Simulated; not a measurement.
LaH2, settings compared

Input:

```yaml
crystal:
  lattice:
    - [0.0, 2.644835, 2.644835]
    - [2.644835, 0.0, 2.644835]
    - [2.644835, 2.644835, 0.0]
  atoms:
    - { symbol: La, position: [0.0, 0.0, 0.0] }
    - { symbol: H, position: [0.25, 0.25, 0.25] }
    - { symbol: H, position: [0.75, 0.75, 0.75] }
  symmetry: { tolerance: 0.0003 }
kpoints:
  mp_grid: { grid: [6, 6, 6], shift: [0, 0, 0] }
magnetization:
  spin_polarized: false
scf:
  occupations: { method: fermi_dirac, width: 0.0407 }
hamiltonian:
  pseudopotentials: { kind: paw }
  xc: pbesol
basis:
  ecutwfc: 420
output:
  forces: true
  stress: true
  eigenvalues: true
relax:
  max_steps: 40
  cell: {}
```

Launch command:

```bash
dft run input.yaml --threads 1 --pin off --max-ram 2560MiB --backend cpu --events-out ev --progress --plain --runs-dir out
```

Origin of the cell: a known structure type with other elements, at an estimated volume, so it need not be a known compound.

Output of this run (shortened):

```
Pseudopotentials: kind: paw
Pseudopotential: La, paw, valence charge 11, recommended cutoff 420 eV (normal), La.paw
Pseudopotential: H, paw, valence charge 1, recommended cutoff 420 eV (normal), H.paw
Functional definition: PBEsol
  exchange = pbesol_x
  correlation = pbesol_c
Crystal: 3 atoms, lattice volume = 37.002 Å³
Basis set: ecut = 420 eV, 725 PW (Γ), exchange–correlation on 54×54×54 points (8 copies of the dense FFT grid, shifted against one another)
Bands: 11, of which v1, the nominal top of the filled ones, is band 7 counted from 1 (6 counted from 0)
Symmetry: 48 space group operations
Space group: Fm-3m (ITA 225), of the structure as read, at distance tolerance 1.0e-3 Å
k-points: 16 of 216
[… 3 lines left out …]
Initial density: superposition of atomic densities (neutral atoms: chi_scale 0, normalization atom), corrected by the library's trained network
Functional: x = pbesol(κ = 0.804, μ = 0.123457), c = pbesol(β = 0.046)
SCF iter   1: F=—  HF=-6194.246361 eV  Δρ=5.63e-3  dr2=8.24e-3
SCF iter   2: F=—  HF=-6194.243318 eV  Δρ=1.63e-3  dr2=5.06e-4  defer=3
SCF iter   3: F=—  HF=-6194.243263 eV  Δρ=4.26e-4  dr2=2.29e-5  defer=3
SCF iter   4: F=—  HF=-6194.243270 eV  Δρ=7.62e-5  dr2=6.15e-7  defer=3
SCF iter   5: F=-6194.243271 eV  HF=-6194.243271 eV  Δρ=3.74e-6  dr2=2.58e-9  defer=3
SCF iter   6: F=-6194.243271 eV  HF=-6194.243271 eV  Δρ=9.31e-7  dr2=1.26e-10
relax step   1: F+E_penalty+E_count = -6194.243271 eV  Δ(F+E_penalty+E_count) = +0.000e0 eV  max|allowed force component| = 1.084e-19 eV/Å  Δτ_max = 0.0000 Å  P = +15.079 GPa  Ω = 37.002 Å³ […]
relax step   2: F+E_penalty+E_count = -6194.513848 eV  Δ(F+E_penalty+E_count) = -2.706e-1 eV  max|allowed force component| = 9.878e-19 eV/Å  Δτ_max = 0.0000 Å  P = +1.672 GPa  Ω = 42.682 Å³ […]
relax step   3: F+E_penalty+E_count = -6194.518444 eV  Δ(F+E_penalty+E_count) = -4.596e-3 eV  max|allowed force component| = 1.283e-18 eV/Å  Δτ_max = 0.0000 Å  P = +0.287 GPa  Ω = 43.514 Å³ […]
relax step   4: F+E_penalty+E_count = -6194.518512 eV  Δ(F+E_penalty+E_count) = -6.745e-5 eV  max|allowed force component| = 1.175e-18 eV/Å  Δτ_max = 0.0000 Å  P = +0.000 GPa  Ω = 43.695 Å³ […]
relax step   5: F+E_penalty+E_count = -6194.524342 eV  Δ(F+E_penalty+E_count) = -5.830e-3 eV  max|allowed force component| = 1.211e-18 eV/Å  Δτ_max = 0.0000 Å  P = +0.116 GPa  Ω = 43.695 Å³  stress off target by 1.16e-1 GPa […]
relax step   6: F+E_penalty+E_count = -6194.524335 eV  Δ(F+E_penalty+E_count) = +6.707e-6 eV  max|allowed force component| = 8.915e-19 eV/Å  Δτ_max = 0.0000 Å  P = +0.003 GPa  Ω = 43.769 Å³ […]
relax step   7: F+E_penalty+E_count = -6194.524356 eV  Δ(F+E_penalty+E_count) = -2.039e-5 eV  max|allowed force component| = 8.132e-19 eV/Å  Δτ_max = 0.0000 Å  P = +0.003 GPa  Ω = 43.769 Å³  stress off target by 3.04e-3 GPa […]
SCF 7 converged in 4 iterations: F = -6194.524356 eV  dr2 = 3.59e-12
basis re-selected at this cell: Δ(F+E_penalty+E_count) = -2.039e-5 eV, ΔP = +0.000 GPa vs the last step (what re-selecting the basis moved, of the pressure what is left beyond the Pulay corre […]
SCF converged after 4 iterations
Free energy (F): -6194.524356 eV
Harris-Foulkes:  -6194.524356 eV  (|F-HF|=1.82e-12)
Internal energy: -6194.520883 eV  (E = F + TS)
E sigma→0 (E₀):  -6194.522619 eV
Entropy (-TS):   -0.003472 eV (-1.157 meV/atom)
Fermi energy:    9.416900 eV
--- Per-component energies (eV) ---
  E_band       = -57.970595
  E_kinetic    = 218.840003
  E_local      = -366.847535  (includes V_loc(G=0)·N_el)
  E_nonlocal   = 99.500228
  E_hartree    = 113.684459
  E_xc         = -156.260170
  E_vxc        = -170.556680  (∫ρ·V_xc dr)
  E_paw        = -5329.597346  (= ΣΔE_a)
  E_vpaw       = -66.273212  (= ΣTr[D̂ρ^β])
  E_aug_tail   = -0.002346  (compensation charges beyond the density's cutoff)
  E_ewald      = -774.007685
  E_core_change = 0.169509  (= ΣΔE_core)
  E_smearing   = -0.003472  (= −TS)
  Σ components = -6194.524356   (vs F -6194.524356, Δ=0.00e0)
--- Forces (eV/Å), atoms counted from 1 ---
  atom   1  La    -0.000000    -0.000000    -0.000000
  atom   2  H     -0.000000    -0.000000    -0.000000
  atom   3  H      0.000000     0.000000     0.000000
  max |Σ_I F_I| component: 1.81e-19 eV/Å
--- Stress (GPa, compression-positive) ---
        0.003035      -0.000000      -0.000000
       -0.000000       0.003035      -0.000000
       -0.000000      -0.000000       0.003035
  P = ⅓ Tr σ = 0.0030 GPa (0.030 kbar)
--- Relaxed structure (5 steps of the walk, 5 accepted, 2 SCFs on fresh bases) ---
  F+E_penalty+E_count = -6194.524356 eV   max|allowed force component| = 8.132e-19 eV/Å   (the final SCF, on the basis selected at the relaxed cell)
  cell:  # Å, volume = 43.7689 Å³
    - [0.0, 2.797125, 2.797125]
    - [2.797125, 0.0, 2.797125]
    - [2.797125, 2.797125, 0.0]
  atoms:
    - { symbol: La, position: [0.0, 0.0, 0.0] }
    - { symbol: H, position: [0.25, 0.25, 0.25] }
    - { symbol: H, position: [0.75, 0.75, 0.75] }
```

The same input was run again with these changes:

1. `hamiltonian.hubbard` default → { sites: [{ species: La, l: f, u_eff: 6.0 }], double_counting: fll }; `scf.eigensolver.kind` default → davidson; `basis.precision` default → f64
2. `hamiltonian.pseudopotentials` { kind: paw } → { kind: paw, source: jth }
3. `scf.lower_state_search` default → full
4. `magnetization` { spin_polarized: false } → { spin_polarized: true } (starts: flip); `scf.initial_density.chi_scale` default → 0.1; typed moments: none

```json
{"run": "base", "end": "converged", "SCF iterations": "31", "volume (Å³/atom)": "14.59", "max force component (eV/Å)": "0.000", "moment (μB)": "–", "ΔE(σ→0) (meV/atom)": "0"}
{"run": "1", "end": "converged", "SCF iterations": "34", "volume (Å³/atom)": "14.91", "max force component (eV/Å)": "0.000", "moment (μB)": "–", "ΔE(σ→0) (meV/atom)": "–"}
{"run": "2", "end": "input refused", "SCF iterations": "0", "volume (Å³/atom)": "–", "max force component (eV/Å)": "–", "moment (μB)": "–", "ΔE(σ→0) (meV/atom)": "–"}
{"run": "3", "end": "converged", "SCF iterations": "39", "volume (Å³/atom)": "14.59", "max force component (eV/Å)": "0.000", "moment (μB)": "–", "ΔE(σ→0) (meV/atom)": "0.00"}
{"run": "4", "end": "converged", "SCF iterations": "41", "volume (Å³/atom)": "14.59", "max force component (eV/Å)": "0.000", "moment (μB)": "0.00", "ΔE(σ→0) (meV/atom)": "0.00"}
```

Energies are compared only where functional, datasets, charge and starting cell are the same.

Caveats of the base run: no moments, though an odd count or open d shells may carry them; no spin-orbit coupling, though heavy elements are present; the k mesh is coarse if the cell is a metal; the relaxation held the start's symmetry, so the end may be a saddle point.

Run 3: the end state was compared with a single point and may differ.
Run 4: spin is on but no moment was typed.

The base run took 9.6 s of wall time on 1 CPU thread(s) of a shared host, from the program's own first density.
